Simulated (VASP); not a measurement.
# SnSe₂: molecular dynamics with the cell free or held by constraints

SnSe₂, P-3m1 (no. 164), 12 atoms in the cell. PBE, constrained or biased molecular dynamics; PAW potentials Sn, Se (PBE set).

| Held coordinates | Spread of the volume (Å³) | Time (s) |
|---|---|---|
| none | 1.78 | 397 |
| volume held, shape free | 0.00 | 310 |
| angles held, lengths free | 1.32 | 306 |

Limits: each run has its own random start, so only a spread that vanishes tells of a constraint; the run is only 0.12 ps long, so its averages are rough.

## Input of the first row

INCAR:
```
SYSTEM = SnSe2
PREC     = Normal         ! precision mode
EDIFF    = 1E-5           ! SCF threshold, eV
LREAL    = .False.        ! projectors in reciprocal space
ALGO     = Normal         ! electronic algorithm
NELMIN   = 4            
ISYM     = 0            
LWAVE    = .False.        ! write WAVECAR
LCHARG   = .False.        ! write CHGCAR
IBRION   = 0              ! ionic algorithm
ISIF     = 3              ! what is computed and relaxed
TEBEG    = 500          
POTIM    = 2.0            ! step
RANDOM_SEED= 165305 0 0   
ENCUT    = 290            ! plane-wave cutoff, eV
ISMEAR   = 0              ! smearing method
SIGMA    = 0.05           ! smearing width, eV
MDALGO   = 3            
LANGEVIN_GAMMA= 10 10        
LANGEVIN_GAMMA_L= 10           
PMASS    = 1000         
NSW      = 60             ! ionic steps
```

KPOINTS:
```
k-points
0
Gamma
  3 3 3
```

POSCAR:
```
SnSe2
1.0
    7.6220000000      0.0000000000      0.0000000000
   -3.8110000000      6.6008456276      0.0000000000
    0.0000000000      0.0000000000      6.1360000000
Sn Se
4 8
Direct
    0.0000000000      0.0000000000      0.0000000000
    0.0000000000      0.5000000000      0.0000000000
    0.5000000000      0.0000000000      0.0000000000
    0.5000000000      0.5000000000      0.0000000000
    0.3333333350      0.1666666650      0.7510000000
    0.3333333350      0.6666666650      0.7510000000
    0.8333333350      0.1666666650      0.7510000000
    0.8333333350      0.6666666650      0.7510000000
    0.1666666650      0.3333333350      0.2490000000
    0.1666666650      0.8333333350      0.2490000000
    0.6666666650      0.3333333350      0.2490000000
    0.6666666650      0.8333333350      0.2490000000
```

Commands:
```
cat potpaw_PBE.64/Sn/POTCAR potpaw_PBE.64/Se/POTCAR > POTCAR
mpirun -np 4 vasp_std > vasp.out
```

ICONST of row 3:
```
LA 1 2 0
LA 1 3 0
LA 2 3 0
```

VASP 6.6.1 took 397 s on 4 cores (Intel Xeon Platinum 8259CL @ 2.50GHz (Skylake/Cascade Lake)), a shared host.
